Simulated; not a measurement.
Computed with DFT PBE, scalar-relativistic, plane waves, PAW. Several structures of Rb2PbS2 were relaxed, and the powder pattern of one of them was computed from 10° to 70° in 2θ (λ = 1.5406 Å; lines under 1 % are left out).

Cu Kα1 powder pattern (kinematic, no thermal factors).
```json
{"2θ (°)": "10.70", "relative intensity": "28"}
{"2θ (°)": "21.11", "relative intensity": "7"}
{"2θ (°)": "21.49", "relative intensity": "3"}
{"2θ (°)": "23.72", "relative intensity": "100"}
{"2θ (°)": "30.30", "relative intensity": "89"}
{"2θ (°)": "32.47", "relative intensity": "12"}
{"2θ (°)": "37.00", "relative intensity": "51"}
{"2θ (°)": "38.63", "relative intensity": "8"}
{"2θ (°)": "39.06", "relative intensity": "12"}
{"2θ (°)": "42.99", "relative intensity": "1"}
{"2θ (°)": "43.19", "relative intensity": "4"}
{"2θ (°)": "44.43", "relative intensity": "20"}
{"2θ (°)": "48.55", "relative intensity": "24"}
{"2θ (°)": "49.09", "relative intensity": "23"}
{"2θ (°)": "50.04", "relative intensity": "22"}
{"2θ (°)": "54.89", "relative intensity": "4"}
{"2θ (°)": "55.55", "relative intensity": "2"}
{"2θ (°)": "57.99", "relative intensity": "1"}
{"2θ (°)": "59.15", "relative intensity": "17"}
{"2θ (°)": "60.10", "relative intensity": "7"}
{"2θ (°)": "62.57", "relative intensity": "22"}
{"2θ (°)": "63.03", "relative intensity": "11"}
{"2θ (°)": "66.68", "relative intensity": "9"}
{"2θ (°)": "67.76", "relative intensity": "2"}
{"2θ (°)": "68.00", "relative intensity": "2"}
{"2θ (°)": "68.05", "relative intensity": "5"}
{"2θ (°)": "68.64", "relative intensity": "5"}
```

Question: Which structure gives it?
A. Space group Immm (No. 71), orthorhombic, a = 4.234 Å, b = 8.125 Å, c = 10.161 Å. Around Rb lie 4 S at 3.44 Å, 1 Rb at 3.51 Å, 2 S at 3.87 Å and 2 Pb at 3.94 Å; Pb is surrounded by 4 S at 2.90 Å and 4 Rb at 3.94 Å; S has 2 Pb at 2.90 Å, 4 Rb at 3.44 Å and 2 Rb at 3.87 Å.
B. Space group P-3m1 (No. 164), trigonal, a = 4.855 Å, c = 8.265 Å. Rb is surrounded by 3 S at 3.11 Å, 3 Rb at 3.79 Å, 1 S at 3.90 Å and 3 Pb at 4.00 Å; Pb has 6 S at 3.18 Å and 6 Rb at 4.00 Å; S has 3 Rb at 3.11 Å and 3 Pb at 3.18 Å.
C. Space group R-3m (No. 166), trigonal, a = 4.686 Å, c = 30.612 Å. Rb has 3 S at 3.10 Å; Pb is surrounded by 6 S at 3.14 Å; around S lie 3 Rb at 3.10 Å and 3 Pb at 3.14 Å.

Answer: B. Its strongest line, at 2θ = 23.72°, has d = λ/(2 sin θ) = 3.748 Å and is the (1 0 1) reflection of the conventional P-3m1 cell with a = 4.855 Å, c = 8.265 Å. The others have their strongest lines at 31.7° (A); 26.3° (C).

The cells needn't be stable.
